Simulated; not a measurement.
Level of theory: DFT PBE, scalar-relativistic, plane waves, PAW. Cutoff 420 eV, Γ-centred meshes of about 0.25 Å⁻¹ or finer for metals and 0.3 Å⁻¹ for insulators (2π included), Gaussian smearing. These runs have no spin polarisation.

This relaxed Na4AgS3 cell comes from a structure search over trial cells.

```yaml
crystal:
  lattice:
    - [4.99239, 0.00000, 0.00000]
    - [0.00000, 4.99239, 0.00000]
    - [0.00000, 0.00000, 9.97148]
  atoms:
    - { symbol: Na, position: [0.50000, 0.00000, 0.16212] }
    - { symbol: Na, position: [0.00000, 0.50000, 0.83788] }
    - { symbol: Na, position: [0.00000, 0.50000, 0.16212] }
    - { symbol: Na, position: [0.50000, 0.00000, 0.83788] }
    - { symbol: Ag, position: [0.50000, 0.50000, 0.50000] }
    - { symbol: S, position: [0.50000, 0.50000, 0.73084] }
    - { symbol: S, position: [0.50000, 0.50000, 0.26916] }
    - { symbol: S, position: [0.00000, 0.00000, 0.00000] }
```

Task: Does it survive phonon and random-displacement tests?

Result: As far as tested, yes. The phonons at Γ show no imaginary mode. (Phonon run: 4×6×6 k mesh, Gaussian smearing of 0.10 eV.) After random moves of the atoms it relaxes back. Other q points weren't tested. The optical modes at Γ run from 48 to 358 cm⁻¹. Around Na lie 2 S at 2.71 Å, 2 S at 2.97 Å, 1 Na at 3.23 Å and 4 Na at 3.53 Å; Ag is surrounded by 2 S at 2.30 Å; S on a site of symmetry 4mm has 1 Ag at 2.30 Å and 4 Na at 2.71 Å; S on a site of symmetry 4/mmm is surrounded by 8 Na at 2.97 Å.

An odd number of electrons in the primitive cell allows no gap without spin; a larger cell or a magnetic state could open one. Phonons of metals hang on the k mesh and the smearing.

Wall time of the runs, where recorded: PBE cell relaxation (8 atoms), 13 min on one thread; PBE phonon run, 13 min on 3 threads. They ran on Arm Neoverse N1. Launch command of the longer: `dft run input.yaml --threads 3 --pin off --max-ram 7680MiB --backend cpu --events-out ev --progress --plain --runs-dir out`. Each time covers all that its run computed. The hosts were shared, and the program was a development build.
